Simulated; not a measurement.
Free-standing sheet of LaP:

```
La P
1.0
     4.80102    0.00000    0.00000
    -2.40051    4.15780    0.00000
     0.00000    0.00000   28.00000
La P
1 1
Direct
  0.33333 0.66667 0.50000
  0.66667 0.33333 0.50000
```

The calculation used an electronic-structure code, DFT PBE+D3(BJ), scalar-relativistic, plane waves, PAW. Plane waves to 420 eV, a k mesh through Γ of 9×9×1 on the computed 2-atom cell and Gaussian smearing (0.02 eV); no spin polarisation. The sheet is isolated along c (Coulomb cut-off).

Without a field its gap is 1.18 eV.

Q: An external electric field is applied along +c with the atoms held. How do the gap, the energy and the largest force respond?

A: 
```csv
field (V/Å),gap,ΔE (meV/cell),largest force (eV/Å)
-0.20,1.17 eV,-8.1,0.105
+0.10,1.18 eV,-2.0,0.053
+0.20,1.17 eV,-8.1,0.105
+0.35,1.13 eV,-24.8,0.183
```

All gaps are read on the mesh alone.

Spin-orbit coupling is left out, which matters for the bands of heavy elements. Empty f levels come out too low without a Hubbard U and can form the conduction band's edge or flat bands above it. The sheet is a generated trial structure of the honeycomb type, which may not exist. An odd k mesh misses the midpoints of the zone's edges, so a slab's gap and band edges read on it can be off.

The energies follow ΔE = −p·F − ½·α·F² with |p| = 0.000 e·Å and α = 0.404 e·Å²/V a cell (5.8 Å³ as a polarisability volume), for clamped atoms. The linear term vanishes, as it must for a sheet whose faces are alike.

Wall times with 2 atoms in the input: PBE+D3(BJ) single point (4 runs), 11 to 12 s each; PBE+D3(BJ) cell relaxation, 42 s. They ran on 2 threads of Arm Neoverse V2. Launch command: `dft run input.yaml --threads 2 --pin off --max-ram 5632MiB --backend cpu --events-out ev --progress --plain --runs-dir out`. This isn't a like-for-like benchmark. The hosts were shared, so the times are rough. The program was a development build.
